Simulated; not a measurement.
A free-standing sheet of 3 atoms a cell, a = 3.266 Å, b = 3.266 Å, 1.94 Å between its outer atoms.

All numbers below come from DFT PBE+D3(BJ), scalar-relativistic, plane waves, PAW. Plane waves to 420 eV, a k mesh through Γ of 9×9×1 on the computed 3-atom cell and Gaussian smearing (0.02 eV); no spin polarisation. No periodic images along c.

Path Γ–M–K–Γ, 16 steps a segment, one row in 4; levels in eV from the Fermi level, bands counted among those of the PAW valence electrons:

```
k (1/Å) point band 10  band 11  band 12  band 13  band 14  band 15
  0.000      Γ    -2.88    -2.46    -2.46     2.27     2.27     3.60
  0.278           -3.02    -2.65    -2.63     2.33     2.60     3.73
  0.555           -3.73    -2.98    -2.33     2.42     3.27     3.61
  0.833           -3.46    -3.09    -2.42     2.42     3.30     3.79
  1.111      M    -3.40    -3.04    -2.60     2.33     3.18     3.96
  1.271           -3.43    -3.17    -2.61     2.36     3.20     3.90
  1.431           -3.54    -3.30    -2.63     2.37     3.28     3.77
  1.592           -3.39    -3.30    -2.69     2.30     3.44     3.65
  1.752      K    -3.31    -3.31    -2.74     2.25     3.56     3.56
  2.072           -3.54    -3.31    -2.46     2.54     3.27     3.67
  2.393           -3.55    -3.42    -2.23     2.79     3.00     3.67
  2.714           -3.07    -2.88    -2.50     2.40     2.64     3.75
  3.034      Γ    -2.88    -2.46    -2.46     2.27     2.27     3.60
```

```yaml
Band_gap_on_the_sampled_k_points: 4.47 eV
Least_direct_gap: 4.73 eV
Ionisation_potential_from_the_Kohn-Sham_band_edge: 7.84 eV
Electron_affinity_from_the_Kohn-Sham_band_edge: 3.37 eV
```

(1) It is made of O and Zr. What are its formula and structure?

## Answers

(1) ZrO2.

```
CELL_PARAMETERS angstrom
3.26620 0.00000 0.00000
-1.63310 2.82862 0.00000
0.00000 0.00000 32.00000
ATOMIC_POSITIONS crystal
Zr 0.00000 0.00000 0.50000
O 0.33333 0.66667 0.53024
O 0.66667 0.33333 0.46976
```

Other structures weren't ruled out.

Time and hardware: the PBE+D3(BJ) single point behind this (3 atoms in its input) took 39 s on one thread (processor not recorded). The program was a development build.
